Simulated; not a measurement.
The computed numbers are results of PBE, scalar-relativistic (no spin polarisation) in a plane-wave PAW code at 420 eV, Γ-centred 8×8×6 mesh, 0.05 eV Gaussian smearing; PAW files: the program's generated set soft_2.

A compound XSb has these computed properties.

```yaml
Space_group: P6_3/mmc (No. 194)
Conventional_cell: a = 5.429 Å, b = 5.429 Å, c = 6.278 Å, α = 90.00°, β = 90.00°, γ = 120.00°
Volume: 40.06 Å³/atom
Band_gap: zero (metallic)
Density_of_states_at_the_Fermi_level: 1.4 states/(eV·atom)
Bader_charges: X 1.54; Sb -1.54 e
f_electrons_orthogonalised_atomic_orbitals: X 0.45
Formation_energy_from_the_elements_0_K_uncorrected: -0.49 eV/atom
Bulk_modulus_Birch–Murnaghan: 57 GPa
Pressure_derivative_B0′: 4.5
```

Sites: X on 2c, Sb on 2d.

Task: Which element is X?
A. Ra
B. Pa
C. Th
D. Ac

Result: C. X is Th, so the compound is ThSb.

This is a trial structure; measured cells of the compound in the Crystallography Open Database are in space group Fm-3m (rock salt).

Scalar-relativistic only: spin–orbit splittings of the heavy atoms' levels are missing.

Wall time of the runs with 4 atoms in the input, where recorded: PBE fixed-volume relaxation (7 runs), 19 to 24 s each; PBE single point, 38 s. They ran on 2 threads of Arm Neoverse V2. The times give a sense of scale, and aren't a controlled comparison. The hosts were shared, so the times are rough. The program was a development build.
